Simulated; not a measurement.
**PdCl$_{4}$: reading a single point**

```yaml
crystal:
  lattice:
    - [3.95712, 4.23262, -0.01174]
    - [4.00334, -4.27664, -0.00257]
    - [0.00642, 0.00392, -3.59115]
  atoms:
    - { symbol: Cl, position: [0.20916, 0.77308, 0.42950] }
    - { symbol: Cl, position: [0.84225, 0.21647, 0.49232] }
    - { symbol: Pd, position: [0.98704, 0.98594, 0.98167] }
    - { symbol: Cl, position: [0.27872, 0.34426, 0.00214] }
    - { symbol: Cl, position: [0.73344, 0.68663, 0.97027] }
```

Single point with r2SCAN, spin-orbit coupling. Cutoff 500 eV, PAW datasets, 3×3×5 (shifted by 0.5, 0, 0 steps) k mesh, fermi-dirac filling (width 0.0759 eV).

The state carries no moments; the state need not be the lowest.

(1) Is the cell too large or too small?

(2) Where is the largest force?

(3) What is the formation energy?

(4) Metal or insulator?

Origin: a cell with some sites substituted, so it need not be a known compound. Caveats: the k mesh is coarse if the cell is a metal; atoms or cell far from equilibrium.

Answers

(1) The pressure is -3.2 GPa (compression positive), so with the atoms held at these fractions the cell would first shrink; the forces are large, so a full relaxation may end otherwise. The principal stresses -5.8, -3.2, -0.6 GPa differ, so its shape would change too.

(2) The largest is on Pd3: 2.92 eV/Å, components (2.83, 0.73, 0.05). It makes 160° with the line to a nearest neighbour, Cl5 at 2.21 Å, pointing away from it.

(3) -0.25 eV an atom against the elements' usual phases (free molecules for gases, crystals otherwise, with no correction for O₂ or N₂), so it is bound against them; other compounds may still compete. Relaxing would lower it.

(4) It is a metal on this mesh, though the bands barely overlap, with about 2.9 states/eV a cell as the mean within 0.25 eV of the Fermi level, mostly Cl p (79 %) and Pd d (19 %).

Cost: the run behind this (5 atoms in its input) needed 6.7 min of wall time on 2 threads (processor not recorded). The program was a development build.
